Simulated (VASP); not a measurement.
# Ti2C (P-3m1) in VASP: settings compared, part 2 of 2

VASP 6.6.1. Earlier steps stand in the parts before.

### Step 3. Single point, HSE(alpha, omega)

Input file POSCAR:

```
Ti2C
1.0
    3.0246500000      0.0000000000      0.0000000000
   -1.5123200000      2.6194200000      0.0000000000
    0.0000000000      0.0000000000      4.8383900000
Ti C
2 1
Direct
    0.3333300000      0.6666700000      0.7593300000
    0.6666700000      0.3333300000      0.2406700000
    0.0000000000      0.0000000000      0.0000000000
```

Input file INCAR.step1:

```
SYSTEM = Ti2C
ALGO = Normal
EDIFF = 1E-5
ENCUT = 520
GGA = PE
ISIF = 2
ISMEAR = -1
LASPH = .TRUE.
LCHARG = .FALSE.
LREAL = .FALSE.
LWAVE = .TRUE.
NBANDS = 21
NELM = 60
PREC = Accurate
SIGMA = 0.05
```

Input file INCAR.step2:

```
SYSTEM = Ti2C
AEXX = 0.25
ALGO = Normal
EDIFF = 1E-6
ENCUT = 520
GGA = PE
HFSCREEN = 0.1
ISIF = 2
ISMEAR = -1
ISTART = 1
LASPH = .TRUE.
LCHARG = .FALSE.
LHFCALC = .TRUE.
LREAL = .FALSE.
LWAVE = .FALSE.
NBANDS = 21
NELM = 60
PREC = Accurate
PRECFOCK = Fast
SIGMA = 0.05
```

Input file KPOINTS:

```
k-points
0
G
  5 5 3
  0 0 0
```

Potentials or basis: VASP PAW PBE potentials, release 64 (Ti_sv, C).

The run is started by

```sh
cat potpaw_PBE.64/Ti_sv/POTCAR potpaw_PBE.64/C/POTCAR > POTCAR
cp INCAR.step1 INCAR
mpirun -np 1 vasp_std > vasp.out
cp INCAR.step2 INCAR
mpirun -np 1 vasp_std > vasp.out
```

OUTCAR:

```text
SYSTEM = Ti2C
   AEXX = 0.25
   EDIFF = 1E-6
   ENCUT = 520
   GGA = PE
   HFSCREEN = 0.1
   ISIF = 2
   ISMEAR = -1
   ISTART = 1
   LASPH = .TRUE.
   LHFCALC = .TRUE.
   LREAL = .FALSE.
   NELM = 60
   PREC = Accurate
   PRECFOCK = Fast

 ion  position               nearest neighbor table
   1  0.333  0.667  0.759-   3 2.10   3 2.10   3 2.10   2 2.91   2 2.91   2 2.91
   2  0.667  0.333  0.241-   3 2.10   3 2.10   3 2.10   1 2.91   1 2.91   1 2.91
   3  0.000  0.000  0.000-   1 2.10   2 2.10   1 2.10   2 2.10   2 2.10   1 2.10

  LATTYP: Found a hexagonal cell.
 ALAT       =     3.0246500000
 C/A-ratio  =     1.5996528524

  Lattice vectors:

 A1 = (   3.0246500000,   0.0000000000,   0.0000000000)
 A2 = (  -1.5123200000,   2.6194200000,   0.0000000000)
 A3 = (   0.0000000000,   0.0000000000,   4.8383900000)

Analysis of symmetry for initial positions (statically):
=====================================================================
 Subroutine PRICEL returns:
 Original cell was already a primitive cell.

 Routine SETGRP: Setting up the symmetry group for a
 hexagonal supercell.

 Subroutine GETGRP returns: Found  4 space group operations
 (whereof  4 operations were pure point group operations)
 out of a pool of 24 trial point group operations.

The static configuration has the point symmetry C_2h.

Analysis of symmetry for dynamics (positions and initial velocities):
=====================================================================
 Subroutine PRICEL returns:
 Original cell was already a primitive cell.

 Routine SETGRP: Setting up the symmetry group for a
 hexagonal supercell.

 Subroutine GETGRP returns: Found  4 space group operations
 (whereof  4 operations were pure point group operations)
 out of a pool of 24 trial point group operations.

The dynamic configuration has the point symmetry C_2h.

 Subroutine INISYM returns: Found  4 space group operations
 (whereof  4 operations are pure point group operations),
 and found     1 'primitive' translations

----------------------------------------------------------------------------------------

                                     Primitive cell

  volume of cell :      38.3337

  direct lattice vectors                    reciprocal lattice vectors
     3.024650000  0.000000000  0.000000000     0.330616766  0.190881320  0.000000000
    -1.512320000  2.619420000  0.000000000     0.000000000  0.381763902  0.000000000
     0.000000000  0.000000000  4.838390000     0.000000000  0.000000000  0.206680321

  length of vectors
     3.024650000  3.024644263  4.838390000     0.381763178  0.381763902  0.206680321

  position of ions in fractional coordinates (direct lattice)
     0.333330000  0.666670000  0.759330000
     0.666670000  0.333330000  0.240670000
     0.000000000  0.000000000  0.000000000

  ion indices of the primitive-cell ions
   primitive index   ion index
                 1           1
                 2           2
                 3           3

[... 23 lines left out ...]

 Found     24 irreducible k-points:

 Following reciprocal coordinates:
            Coordinates               Weight
  0.000000  0.000000  0.000000      1.000000
  0.200000 -0.000000  0.000000      4.000000
 -0.200000  0.200000  0.000000      2.000000
  0.400000 -0.000000  0.000000      4.000000
 -0.400000  0.400000  0.000000      2.000000
  0.200000  0.200000  0.000000      2.000000
[... 16 lines left out ...]
  0.400000  0.400000  0.333333      4.000000
 -0.400000 -0.200000  0.333333      4.000000
   k-points           NKPTS =     24   k-points in BZ     NKDIM =     75   number of bands    NBANDS=     21
   number of dos      NEDOS =    301   number of ions     NIONS =      3
   total plane-waves  NPLWV =  20736
   dimension x,y,z NGX =    24 NGY =   24 NGZ =   36
   dimension x,y,z NGXF=    48 NGYF=   48 NGZF=   72
   ions per type =               2   1
   NGX,Y,Z   is equivalent  to a cutoff of  13.19, 13.19, 12.37 a.u.
   NGXF,Y,Z  is equivalent  to a cutoff of  26.38, 26.38, 24.74 a.u.
 SYSTEM =  Ti2C
   PREC   = accura    normal or accurate (medium, high low for compatibility)
   ISTART =      1    job   : 0-new  1-cont  2-samecut
   ICHARG =      0    charge: 1-file 2-atom 10-const
   ISPIN  =      1    spin polarized calculation?
   LNONCOLLINEAR =      F non collinear calculations
   LSORBIT =      F    spin-orbit coupling
   LASPH  =      T    aspherical Exc in radial PAW
   ENCUT  =  520.0 eV  38.22 Ry    6.18 a.u.   5.62  5.62  9.00*2*pi/ulx,y,z
   NELM   =     60;   NELMIN=  2; NELMDL=  0     # of ELM steps
   EDIFF  = 0.1E-05   stopping-criterion for ELM
   LREAL  =      F    real-space projection
   EDIFFG = 0.1E-04   stopping-criterion for IOM
   NSW    =      0    number of steps for IOM
   IBRION =     -1    ionic relax: 0-MD 1-quasi-New 2-CG
   NFREE  =      0    steps in history (QN), initial steepest desc. (CG)
   ISIF   =      2    stress and relaxation
   ISYM   =      3    0-nonsym 1-usesym 2-fastsym
   POTIM  = 0.5000    time-step for ionic-motion
   TEBEG  =    0.0;   TEEND  =   0.0 temperature during run
   PSTRESS=    0.0 pullay stress
   NELECT =      28.0000    total number of electrons
   NUPDOWN=      -1.0000    fix difference up-down
   EMIN   =  10.00;   EMAX   =-10.00  energy-range for DOS
   EFERMI =   0.00;   METHOD = LEGACY
   ISMEAR =    -1;   SIGMA  =   0.05  broadening in eV -4-tet -1-fermi 0-gaus
   EFERMI_NEDOS =   21; number of points for ismear=-14 and -15
   IALGO  =     38    algorithm
   IMIX   =      1    mixing-type and parameters
     AMIX     =   0.40;   BMIX     =  1.00
     AMIX_MAG =   1.60;   BMIX_MAG =  1.00
  volume/ion in A,a.u.               =      12.78        86.23
  Fermi-wavevector in a.u.,A,eV,Ry     =   1.474350  2.786117 29.575074  2.173707
  Thomas-Fermi vector in A             =   2.589132
   LORBIT       =      0    0 simple, 1 ext, 2 COOP (PROOUT), +10 PAW based schemes
   GGA     = PE    functional components
   LHFCALC =     T    Hartree Fock is set to
   PRECFOCK=fast      Normal, Fast or Accurate (Low or Medium for compatibility)
   ENCUT4O =  -1.0   cutoff for four orbital integrals eV
   NKREDX  =     1    reduce k-point grid by
   NKREDY  =     1    reduce k-point grid by
   NKREDZ  =     1    reduce k-point grid by
   AEXX    =    0.2500 exact exchange contribution
   HFSCREEN=    0.1000 screening length (either q_TF or 0.3 A-1)
   HFSCREENC=   0.1000 screening length for correlation (either q_TF or 0.3 A-1)
   ENCUTFOCK=  -1.0 apply spherical cutoff to Coloumb kernel
   IVDW    =     0    specifies the selected vdW correction
   LEPSILON=     F    determine dielectric tensor
   LRPA    =     F    only Hartree local field effects (RPA)
 non-spin polarized calculation
  energy-cutoff  :      520.00
  volume of cell :       38.33
 maximum number of plane-waves:      1085
  NGX = 14; NGY = 14; NGZ = 24

 number of electron      28.0000001 magnetization

 Free energy of the ion-electron system (eV)
  ---------------------------------------------------
  ext. energy  EPLUGINS =         0.00000000
  ---------------------------------------------------
  free energy    TOTEN  =       -32.97943586 eV

  energy without entropy =      -32.97509514  energy(sigma->0) =      -32.97726550

 E-fermi :   8.7627     XC(G=0):  -9.6501

 val. band max:        8.5742807188   @ k =  -0.2000   0.2000   0.3333
 cond. band min:       8.8219497616   @ k =   0.2000  -0.0000   0.3333
 fundamental gap:      0.2476690428
 Fermi energy:         8.7627441702

 k-point     1 :       0.0000    0.0000    0.0000
  band No.  band energies     occupation
      1     -53.0956      2.00000
      2     -52.9875      2.00000
      3     -28.0938      2.00000
      4     -27.4552      2.00000
      5     -27.4359      2.00000
      6     -27.4293      2.00000
[... 565 lines left out ...]
     20      13.6291      0.00000
     21      14.7477      0.00000

------------------------ aborting loop because EDIFF is reached ----------------------------------------

  FORCE on cell =-STRESS in cart. coord.  units (eV):
  Direction    XX          YY          ZZ          XY          YZ          ZX
  --------------------------------------------------------------------------------------
  -------------------------------------------------------------------------------------
  Total        0.2913546      0.2090051      0.7868637     -0.0713160     -0.0511349      0.0885688
  in kB       12.1773106      8.7354720     32.8873546     -2.9806869     -2.1372082      3.7017751
  external PRESSURE =      17.9333791 kB  Pullay stress =       0.0000000 kB

 VOLUME and BASIS-vectors are now :
 -----------------------------------------------------------------------------
  energy-cutoff  :      520.00
  volume of cell :       38.33
      direct lattice vectors                 reciprocal lattice vectors
     3.024650000  0.000000000  0.000000000     0.330616766  0.190881320  0.000000000
    -1.512320000  2.619420000  0.000000000     0.000000000  0.381763902  0.000000000
     0.000000000  0.000000000  4.838390000     0.000000000  0.000000000  0.206680321

 POSITION                                       TOTAL-FORCE (eV/Angst)
 -----------------------------------------------------------------------------------
     -0.00001      1.74629      3.67393        -0.022839      0.013186      0.293812
      1.51234      0.87313      1.16446         0.022839     -0.013186     -0.293812
      0.00000      0.00000      0.00000         0.000000      0.000000      0.000000
 -----------------------------------------------------------------------------------
    total drift:                                0.000000     -0.000000     -0.000000

  FREE ENERGIE OF THE ION-ELECTRON SYSTEM (eV)
  ---------------------------------------------------
  free  energy   TOTEN  =       -32.9794358635 eV

  energy  without entropy=      -32.9750951372  energy(sigma->0) =      -32.97726550
```

Run time: 49 min. Hardware: 1 thread of Intel Xeon Platinum 8375C at 2.90GHz (Ice Lake), shared host; peak memory 0.27 GiB.

Results:

```
Free energy            : -32.9794 eV
Pressure               : 1.8 GPa
Largest force          : 0.295 eV/Å
Band gap on the k mesh : none (metal or under the smearing width)
```

Forces in eV/Å, atoms in the order of the input:
```
Ti  -0.023  0.013  0.294
Ti   0.023 -0.013 -0.294
C    0.000  0.000  0.000
```

Stress tensor (GPa, compression positive):
```
 1.22 -0.30  0.37
-0.30  0.87 -0.21
 0.37 -0.21  3.29
```

Caveat: the k mesh is coarse (spacing up to 0.48 Å⁻¹), so the values aren't converged, least of all with exact exchange; the PAW data sets were made with another functional, which shifts forces and pressure a little.

### Step 4. The reference run

An earlier run on the cell as given: functional PBE; potentials or basis VASP PAW PBE potentials, release 64 (Ti_sv, C); cutoff 520 eV; k mesh 10 × 10 × 6; occupations fermi-dirac, width 0.05 eV; no spin polarisation.

* Pressure: 6.5 GPa
* Largest force: 0.022 eV/Å
* Band gap on the k mesh: none (metal or under the smearing width)

### Step 5. The runs side by side

```csv
level,k mesh,screening parameter,grid for exact exchange (PRECFOCK),mesh quality,gap on the mesh (eV),pressure (GPa),largest force (eV/Å)
"HSE(alpha, omega)",5 × 5 × 3,0.15,Fast,coarse,none,2.0,0.28
"HSE(alpha, omega)",5 × 5 × 3,0.1,Fast,coarse,none,1.8,0.29
PBE,10 × 10 × 6,-,-,not flagged,none,6.5,0.02
```

Alike in all rows: task single point; potentials or basis VASP PAW PBE potentials, release 64 (Ti_sv, C); no spin polarisation; cell as given; cutoff (eV) 520; smearing fermi-dirac 0.05 eV.

Caveats: some runs use coarse meshes; the PAW data sets were made with another functional, which shifts forces and pressure a little (some runs).

Total energies depend on the potentials used, so only differences within one code and one set of settings carry meaning.
